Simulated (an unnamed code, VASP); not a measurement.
# C62N: VASP beside the unnamed code, part 2 of 2

Aim: how closely do two programs agree when they are given the same cell, functional and k mesh? The cell is taken from a series of runs on this material, whose earlier steps may have relaxed, scaled, displaced or heated it; both programs get it as it stands.

VASP 6.6.1 and the unnamed code.

So far. Step 3 (VASP: single point, PBE, pair 1): The run ends at a pressure of 8.87 GPa, with forces up to 0.91 eV/Å.

## (6) VASP: single point, PBE, pair 2

Level of this step: PBE, spin-polarised from a ferromagnetic start; plane waves and PAW (C, N) (VASP).

The same cell, functional, mesh and smearing now go to VASP, with its own data sets.

Contents of INCAR:

```
SYSTEM = C62N
PREC = Accurate
ENCUT = 520
EDIFF = 1E-06
NELM = 200
ISMEAR = -1
SIGMA = 0.01
LREAL = Auto
ALGO = Normal
GGA = PE
NBANDS = 176
ISPIN = 2
MAGMOM = 0 -0 -0 -0 0 0 0 0 0 -0 -0 0 0 0 0 0 -0 -0 -0 0.01 0.01 0.13 0.01 -0 -0 0 -0 0 0 0 0 0 -0 -0 -0 0.01 0.13 0.01 0.01 -0 0 -0 -0 0 0 0 0 -0 -0 -0 -0 0 0 0 0 -0 -0 -0 0.13 0.01 0.01 0.01 0
LORBIT = 11
LWAVE = .FALSE.
LCHARG = .FALSE.
ISIF = 2
NUPDOWN = 1
LASPH = .TRUE.
GGA_COMPAT = .FALSE.
NCORE = 2
```

Contents of POSCAR:

```
C62N
1.0
    7.1431247189      0.0000000000      0.0000000000
    0.0000000000      7.1431247189      0.0000000000
    0.0000000000      0.0000000000      7.1431247189
C N
62 1
Direct
    0.0005032409      0.9990460390      0.9999200267
    0.0013355378      0.2496308169      0.2508045101
    0.2510880189      0.9998783359      0.2508045101
    0.2505798692      0.2491226672      0.0009551630
    0.1257808459      0.1243236440      0.1256373638
    0.1275904946      0.3753210007      0.3768524748
    0.3767782027      0.1261332927      0.3768524748
    0.3761230921      0.3746658902      0.1257405041
    0.0006562296      0.9991990276      0.4998131662
    0.9994681046      0.2491226672      0.7498433984
    0.2505798692      0.9980109027      0.7498433984
    0.2507369474      0.2492797455      0.5048043963
    0.1242885936      0.1228313916      0.6252263230
    0.1242885936      0.3737397427      0.8761346740
    0.3751969446      0.1228313916      0.8761346740
    0.0006562296      0.4991528995      0.9997670380
    0.0007822314      0.7489907029      0.2499753628
    0.2532340936      0.5003084637      0.2519260550
    0.2510880189      0.7481615556      0.9990877298
    0.1254121189      0.6235783406      0.1242854497
    0.1254121189      0.8746806160      0.3753877251
    0.3699099095      0.6328063400      0.3661597257
    0.3765768869      0.8751570033      0.1238090624
    0.0005615031      0.4992507648      0.4997153009
    0.0013355378      0.7481615556      0.7493352488
    0.2507369474      0.4941616694      0.7496863202
    0.2532340936      0.7470400106      0.4986576020
    0.1275904946      0.6221135909      0.6236450650
    0.1257808459      0.8733287019      0.8746424217
    0.3767782027      0.6221135909      0.8728327730
    0.3761230921      0.8732255616      0.6243001755
    0.5006101014      0.9991990276      0.9997670380
    0.5017656657      0.2517768917      0.2519260550
    0.7504479048      0.9993250295      0.2499753628
    0.7496187575      0.2496308169      0.9990877298
    0.6250355425      0.1239549170      0.1242854497
    0.6342635419      0.3684527076      0.3661597257
    0.8761378179      0.1239549170      0.3753877251
    0.8766142052      0.3751196850      0.1238090624
    0.5007079667      0.9991043012      0.4997153009
    0.4956188713      0.2492797455      0.7496863202
    0.7496187575      0.9998783359      0.7493352488
    0.7484972126      0.2517768917      0.4986576020
    0.6235707928      0.1261332927      0.6236450650
    0.6235707928      0.3753210007      0.8728327730
    0.8747859038      0.1243236440      0.8746424217
    0.8746827635      0.3746658902      0.6243001755
    0.5007079667      0.4992507648      0.9998617645
    0.4998132092      0.7486071739      0.2503588918
    0.7500643758      0.4983560073      0.2503588918
    0.7504479048      0.7489907029      0.9996410362
    0.6255514524      0.6240942505      0.1251362367
    0.6255514524      0.8738298290      0.3748718152
    0.8752870309      0.6240942505      0.3748718152
    0.8755605921      0.8741033902      0.1248626755
    0.5017656657      0.7470400106      0.7471891740
    0.7484972126      0.5003084637      0.7471891740
    0.7500643758      0.7486071739      0.5006100584
    0.6342635419      0.6328063400      0.6305133581
    0.6250355425      0.8746806160      0.8750111487
    0.8761378179      0.6235783406      0.8750111487
    0.8766142052      0.8751570033      0.6238463807
    0.3663816194      0.3649244175      0.6340416482
```

Contents of KPOINTS:

```
Automatic mesh
0
Gamma
1 1 1
0 0 0
```

Potentials, in the order of the species: C and N (PBE family, release 64).

Started as:

```sh
$ mpirun -np 8 vasp_gam
```

Log:

```text
[... set-up lines as in an earlier step ...]
 entering main loop
       N       E                     dE             d eps       ncg     rms          rms(c)
DAV:   1     0.186875613529E+04    0.18688E+04   -0.15374E+05   704   0.149E+03
DAV:   2    -0.402237700269E+03   -0.22710E+04   -0.20994E+04   944   0.343E+02
DAV:   3    -0.577374467955E+03   -0.17514E+03   -0.17248E+03   880   0.912E+01
DAV:   4    -0.581451622417E+03   -0.40772E+01   -0.40561E+01   880   0.150E+01
[...]
DAV:  14    -0.561198864218E+03   -0.21775E-04   -0.15838E-05   816   0.117E-02    0.749E-03
DAV:  15    -0.561198866670E+03   -0.24520E-05   -0.32196E-06   712   0.537E-03    0.284E-03
DAV:  16    -0.561198866850E+03   -0.18063E-06   -0.63082E-07   480   0.216E-03
   1 F= -.56119887E+03 E0= -.56119194E+03  d E =-.138629E-01  mag=     1.0000
```

Parts of OUTCAR (step 6):

```text
  FREE ENERGIE OF THE ION-ELECTRON SYSTEM (eV)
  ---------------------------------------------------
  free  energy   TOTEN  =      -561.1988668502 eV

  energy  without entropy=     -561.1850039066  energy(sigma->0) =     -561.19193538

 magnetization (x)
# of ion       s       p       d       tot
------------------------------------------
    1       -0.000   0.000   0.000   0.000
    2       -0.000  -0.001   0.000  -0.001
    3       -0.000  -0.001   0.000  -0.001
    4       -0.000  -0.001   0.000  -0.001
    5        0.000   0.001   0.000   0.001
    6        0.000   0.003   0.000   0.003
    7        0.000   0.003   0.000   0.003
    8        0.000   0.005   0.000   0.005
    9       -0.000   0.005   0.000   0.005
   10       -0.000  -0.001   0.000  -0.001
   11       -0.000  -0.001   0.000  -0.001
   12       -0.000   0.000   0.000  -0.000
   13        0.000   0.002   0.000   0.002
[...]
--------------------------------------------------
tot          0.073   0.576   0.000   0.649

[... 1 part as in an earlier step ...]
```

The run ends at a pressure of 2.21 GPa, with forces up to 0.81 eV/Å.

## (7) Differences

Compared:

| quantity | unnamed code | VASP | difference |
| --- | --- | --- | --- |
| total moment, fixed by the input (μB) | 1.00 | 1.00 | 0.00 |
| moment on C22 (μB) | 0.13 | 0.17 | -0.04 |
| moment on C37 (μB) | 0.13 | 0.17 | -0.04 |
| moment on C59 (μB) | 0.13 | 0.17 | -0.04 |

Forces on 7 of the 63 atoms, those with the largest forces and the largest differences (eV/Å; atoms numbered as in POSCAR):

| atom | unnamed code x, y, z | VASP x, y, z |
| --- | --- | --- |
| C22 | 0.115, 0.299, -0.299 | -0.104, 0.567, -0.567 |
| C27 | 0.100, -0.182, 0.581 | 0.166, -0.245, 0.493 |
| C33 | -0.581, 0.100, 0.182 | -0.493, 0.166, 0.245 |
| C37 | 0.299, 0.115, -0.299 | 0.567, -0.104, -0.567 |
| C56 | -0.581, -0.182, -0.100 | -0.493, -0.245, -0.166 |
| C59 | 0.299, 0.299, -0.115 | 0.567, 0.567, 0.104 |
| N63 | 0.102, 0.102, -0.102 | -0.407, -0.407, 0.407 |

The forces differ by 100 meV/Å r.m.s., which is 52.0 % of the r.m.s. force of 0.193 eV/Å (both taken over all components).

## (8) the unnamed code: single point, PBE, pair 3

With cell and atoms fixed, the geometry can't cause a difference; cores, projectors, grids and the points listed under the comparison can.

The cell is taken from a series of runs on this material, whose earlier steps may have relaxed, scaled, displaced or heated it; both programs get it as it stands.

Contents of input.yaml:

```yaml
crystal:
  lattice:
    - [7.14312472, 0.0, 0.0]
    - [0.0, 7.14312472, 0.0]
    - [0.0, 0.0, 7.14312472]
  atoms:
    - { symbol: C, position: [0.00050275555, -0.00095500435, -8.150198e-05] }
    - { symbol: C, position: [0.00133590629, 0.24962977582, 0.25080295498] }
    - { symbol: C, position: [0.2510868529, -0.00012162828, 0.25080315182] }
    - { symbol: C, position: [0.25057966309, 0.24912187693, 0.00095364814] }
    - { symbol: C, position: [0.12578053248, 0.12432326048, 0.12563575423] }
    - { symbol: C, position: [0.12759115898, 0.37532069531, 0.37685111053] }
    - { symbol: C, position: [0.37677786816, 0.12613288147, 0.37685139395] }
    - { symbol: C, position: [0.37612268885, 0.3746649741, 0.12573921417] }
    - { symbol: C, position: [0.0006573176, -0.0008010464, 0.49981326477] }
    - { symbol: C, position: [-0.00053271735, 0.24912164217, 0.7498426165] }
    - { symbol: C, position: [0.25058022788, -0.00198979016, 0.7498425177] }
    - { symbol: C, position: [0.25073764453, 0.24927994222, 0.50480353713] }
    - { symbol: C, position: [0.12428961596, 0.12283211205, 0.62522622402] }
    - { symbol: C, position: [0.12428736624, 0.3737389862, 0.87613350946] }
    - { symbol: C, position: [0.37519760206, 0.12282934406, 0.87613430653] }
    - { symbol: "N", position: [0.36638161942, 0.36492441745, 0.63404164818] }
    - { symbol: C, position: [0.00065701302, 0.49915226678, -0.00023272161] }
    - { symbol: C, position: [0.00078121943, 0.74899048036, 0.24997466401] }
    - { symbol: C, position: [0.25323435443, 0.50030897754, 0.25192494421] }
    - { symbol: C, position: [0.25108676844, 0.74816151257, -0.00091365679] }
    - { symbol: C, position: [0.12541232351, 0.62357820942, 0.1242853404] }
    - { symbol: C, position: [0.12541112622, 0.8746806131, 0.37538632206] }
    - { symbol: C, position: [0.36991274383, 0.63280409618, 0.36616076262] }
    - { symbol: C, position: [0.37657574679, 0.87515681114, 0.12380746817] }
    - { symbol: C, position: [0.00056131543, 0.49924965984, 0.49971409525] }
    - { symbol: C, position: [0.00133454688, 0.74816027004, 0.74933304982] }
    - { symbol: C, position: [0.25073611694, 0.49416114638, 0.74968584116] }
    - { symbol: C, position: [0.25323339618, 0.7470395138, 0.49865515556] }
    - { symbol: C, position: [0.12759019876, 0.62211291119, 0.62364332969] }
    - { symbol: C, position: [0.12577952188, 0.87332802579, 0.87464010866] }
    - { symbol: C, position: [0.37677663578, 0.62211256584, 0.87283248512] }
    - { symbol: C, position: [0.37612201841, 0.87322463072, 0.62429814179] }
    - { symbol: C, position: [0.50061083258, -0.00080203265, -0.00023246512] }
    - { symbol: C, position: [0.50176569721, 0.25177546116, 0.25192466544] }
    - { symbol: C, position: [0.75044910246, -0.00067607929, 0.24997492552] }
    - { symbol: C, position: [0.74961828471, 0.2496300924, -0.00091326365] }
    - { symbol: C, position: [0.62503610778, 0.12395460817, 0.1242856622] }
    - { symbol: C, position: [0.63426281314, 0.36845280198, 0.36615950257] }
    - { symbol: C, position: [0.87613897572, 0.12395357351, 0.37538685329] }
    - { symbol: C, position: [0.87661414313, 0.37511870299, 0.12380770794] }
    - { symbol: C, position: [0.50070756154, -0.00089653797, 0.49971393733] }
    - { symbol: C, position: [0.49561853498, 0.24927868907, 0.74968580628] }
    - { symbol: C, position: [0.74961764553, -0.0001234574, 0.74933326558] }
    - { symbol: C, position: [0.7484968707, 0.25177606478, 0.49865568372] }
    - { symbol: C, position: [0.62357056841, 0.12613244279, 0.62364347034] }
    - { symbol: C, position: [0.62357027689, 0.37531987761, 0.87283216854] }
    - { symbol: C, position: [0.8747849702, 0.12432192456, 0.87464099445] }
    - { symbol: C, position: [0.87468240435, 0.37466435133, 0.62429827724] }
    - { symbol: C, position: [0.50070760292, 0.49925006937, -0.00013926234] }
    - { symbol: C, position: [0.49981152875, 0.74860696143, 0.25035652563] }
    - { symbol: C, position: [0.7500638789, 0.49835453069, 0.25035710705] }
    - { symbol: C, position: [0.7504475005, 0.74898899567, -0.00036108451] }
    - { symbol: C, position: [0.62555090413, 0.62409364629, 0.12513467587] }
    - { symbol: C, position: [0.62555022943, 0.87382914032, 0.37486944505] }
    - { symbol: C, position: [0.87528615878, 0.6240927434, 0.37487030281] }
    - { symbol: C, position: [0.87555996778, 0.87410209157, 0.12486075265] }
    - { symbol: C, position: [0.50176323803, 0.74703846856, 0.74718789272] }
    - { symbol: C, position: [0.74849709283, 0.50030598151, 0.74718776114] }
    - { symbol: C, position: [0.75006248847, 0.74860561955, 0.50060690127] }
    - { symbol: C, position: [0.63426577146, 0.63280789704, 0.63051628688] }
    - { symbol: C, position: [0.62503447834, 0.87467910343, 0.87500974682] }
    - { symbol: C, position: [0.87613827885, 0.62357669595, 0.87501011011] }
    - { symbol: C, position: [0.87661289332, 0.87515562076, 0.62384425855] }
  host:
    repeats: [2, 2, 2]
    atoms:
      - { symbol: C, position: [0.0, 0.0, 0.0] }
      - { symbol: C, position: [0.0, 0.5, 0.5] }
      # ... 6 more atoms of the perfect host
total_charge: -1
basis:
  ecutwfc: 250
  xc_grid: 2
hamiltonian:
  xc: pbe
kpoints:
  mp_grid: { grid: [1, 1, 1] }
magnetization:
  spin_polarized: true
  initial_magnetization: 2
  spin_locking: { lock_magnetization: hard }
scf:
  occupations: { method: fermi_dirac, width: 0.01 }
  max_iter: 80
  n_extra_bands: 16
  lower_state_search: "off"
output:
  forces: true
  eigenvalues: true
checkpoint:
  read: "../exc.ground.qm1_M2.run"
  write: "../exc0_qm1_M2.ground.l0.run"
  compress: false
  write_wavefunctions: false
  write_every: 100000
```

Started as:

```sh
$ dft run input.yaml --threads 4 --pin off --max-ram 7536MiB --backend cpu --events-out ev --progress --plain --runs-dir out
```

Log:

```text
[...]
Free energy (F): -15879.891718 eV
[...]
Internal energy: -15879.891718 eV  (E = F + TS)
E sigma→0 (E₀):  -15879.891718 eV
Fermi energy:    15.461716 (↑ 16.075414, ↓ 15.127471) eV
[...]
--- Forces (eV/Å), atoms counted from 1 ---
  atom   1  C      0.00011850     0.00011850    -0.00011850
  atom   2  C      0.00022180     0.00011681    -0.00019170
  atom   3  C      0.00011681     0.00022180    -0.00019170
  atom   4  C      0.00033029     0.00033029    -0.00036041
  atom   5  C     -0.00041525    -0.00041525    -0.00000658
  atom   6  C     -0.00004209    -0.00015874    -0.00031272
  atom   7  C     -0.00015874    -0.00004209    -0.00031272
  atom   8  C      0.00006198     0.00006198     0.00025087
[...]
atom  60  C     -0.00033747    -0.00033747    -0.00012304
  atom  61  C     -0.00046670     0.00046392     0.00024431
  atom  62  C      0.00046392    -0.00046670     0.00024431
  atom  63  C     -0.00070788    -0.00070788     0.00030031
  max |Σ_I F_I| component: 7.48e-6 eV/Å
--- Band table (eV) ---
[...]
```

Run time: 1.4 s. Hardware: 4 threads of AMD EPYC 7R43 (Zen 3), shared host; peak memory 0.45 GiB.

## (9) VASP: single point, PBE, pair 3

The same cell, functional, mesh and smearing now go to VASP, with its own data sets.

Contents of INCAR:

```
SYSTEM = C62N
PREC = Accurate
ENCUT = 520
EDIFF = 1E-06
NELM = 200
ISMEAR = -1
SIGMA = 0.01
LREAL = Auto
ALGO = Normal
GGA = PE
NELECT = 254
NBANDS = 176
ISPIN = 2
MAGMOM = 0 -0 -0 -0 0 0.01 0.01 0.01 0.01 -0 -0 0 0 0 0 0.01 -0 -0 -0 0.02 0.02 0.25 0.02 -0 -0 0 -0 0.01 0 0.01 0.01 0.01 -0 -0 -0 0.02 0.25 0.02 0.02 -0 0 -0 -0 0.01 0.01 0 0.01 -0 -0.01 -0.01 -0 0.01 0.01 0.01 0 -0 -0 -0.01 0.25 0.02 0.02 0.02 0
LORBIT = 11
LWAVE = .FALSE.
LCHARG = .FALSE.
ISIF = 2
NUPDOWN = 2
LASPH = .TRUE.
GGA_COMPAT = .FALSE.
NCORE = 2
```

POSCAR is that of step 6.

KPOINTS is that of step 6.

Started as:

```sh
$ mpirun -np 8 vasp_gam
```

Log:

```text
[... set-up lines as in an earlier step ...]
 entering main loop
       N       E                     dE             d eps       ncg     rms          rms(c)
[... 4 cycles as in an earlier step ...]
DAV:   5    -0.571480746017E+03   -0.98481E-01   -0.98294E-01   872   0.220E+00BRMIX: very serious problems
 the old and the new charge density differ
 old charge density:   253.00000 new  254.00000
    0.320E+01
DAV:   6    -0.555211367588E+03    0.16269E+02   -0.14134E+01   824   0.867E+00    0.188E+01
[... 1 cycle as in an earlier step ...]
DAV:   8    -0.550079348924E+03   -0.15143E+00   -0.67772E-01   872   0.210E+00    0.284E+00
DAV:   9    -0.550084314635E+03   -0.49657E-02   -0.86680E-02   880   0.946E-01    0.882E-01
DAV:  10    -0.550085275919E+03   -0.96128E-03   -0.26382E-02   848   0.451E-01    0.327E-01
DAV:  11    -0.550084311214E+03    0.96471E-03   -0.28555E-03   872   0.146E-01    0.129E-01
DAV:  12    -0.550084492260E+03   -0.18105E-03   -0.81105E-04   880   0.808E-02    0.590E-02
DAV:  13    -0.550084588952E+03   -0.96691E-04   -0.14890E-04   872   0.328E-02    0.278E-02
DAV:  14    -0.550084620686E+03   -0.31734E-04   -0.22995E-05   840   0.140E-02    0.129E-02
DAV:  15    -0.550084629575E+03   -0.88888E-05   -0.88724E-06   832   0.911E-03    0.511E-03
DAV:  16    -0.550084630312E+03   -0.73739E-06   -0.17259E-06   544   0.382E-03
   1 F= -.55008463E+03 E0= -.55008463E+03  d E =-.170541E-11  mag=     2.0000
```

Hardware: 8 MPI ranks of AMD EPYC 9R45 (Zen 5), shared host.

From OUTCAR (step 9):

```text
  FREE ENERGIE OF THE ION-ELECTRON SYSTEM (eV)
  ---------------------------------------------------
  free  energy   TOTEN  =      -550.0846303120 eV

  energy  without entropy=     -550.0846303120  energy(sigma->0) =     -550.08463031

[... 2 parts as in an earlier step ...]
```

The run ends at a pressure of 8.87 GPa, with forces up to 0.91 eV/Å.

## (10) Side by side

The two programs side by side:

| quantity | unnamed code | VASP | difference |
| --- | --- | --- | --- |
| total moment, fixed by the input (μB) | 2.00 | 2.00 | 0.00 |
| moment on C22 (μB) | 0.25 | 0.33 | -0.08 |
| moment on C37 (μB) | 0.25 | 0.33 | -0.08 |
| moment on C59 (μB) | 0.25 | 0.33 | -0.08 |

Forces on 7 of the 63 atoms, those with the largest forces and the largest differences (eV/Å; atoms numbered as in POSCAR):

| atom | unnamed code x, y, z | VASP x, y, z |
| --- | --- | --- |
| C12 | 0.000, 0.000, -0.001 | 0.148, 0.148, 0.226 |
| C22 | 0.000, 0.000, 0.000 | -0.265, 0.308, -0.308 |
| C26 | 0.000, 0.001, 0.000 | 0.148, -0.226, -0.148 |
| C37 | 0.000, 0.000, 0.000 | 0.308, -0.265, -0.308 |
| C41 | 0.001, 0.000, 0.000 | -0.226, 0.148, -0.148 |
| C59 | 0.000, 0.000, 0.000 | 0.308, 0.308, 0.265 |
| N63 | -0.001, -0.001, 0.001 | -0.526, -0.526, 0.526 |

The forces differ by 105 meV/Å r.m.s., where the r.m.s. force is 0.000 eV/Å in the unnamed code and 0.105 eV/Å in VASP: the atoms lie near their places of rest in the unnamed code, so a percentage would say little (all taken over all components). The cell carries a charge of -1 e against a uniform background, so its pressure also hangs on how the neutralising background is counted, and in a defect's cell a gap may be the spacing between its levels.

## (11) Summary of results

```json
{"r.m.s. force difference (single point, PBE, pair 1)": "105 meV/Å", "r.m.s. force difference (single point, PBE, pair 2)": "100 meV/Å", "r.m.s. force difference (single point, PBE, pair 3)": "105 meV/Å"}
```

**Reading.** The r.m.s. force difference is 105 meV/Å (single point, PBE, pair 1), beyond the 12 meV/Å picked in this series as the mark of a large difference. What causes the difference of the single point, PBE, pair 1 pair stays open here. What causes the difference of the single point, PBE, pair 2 pair stays open here. What causes the difference of the single point, PBE, pair 3 pair stays open here. Pairs 1 and 2 hold one cell, so they aren't independent. 5 further pairs of this series are not shown here. Such differences can come from data sets, numerical settings and the points named under the comparisons, not from the functional's error against experiment.

[Lines on the potential files, build, host, timing and source positions are cut from VASP's logs without a mark.]

[Logs are printed without paths, hosts, clocks, repeated set-up lines and the standing remarks that a program may print on its own settings, such as how far it seeks lower states.]

[Hosts, paths, dates, database ids (printed as entryN), source tags and the programs' standing remarks are cut or masked in the printed files.]

[VASP runs that did not converge can be left out without a line of their own.]
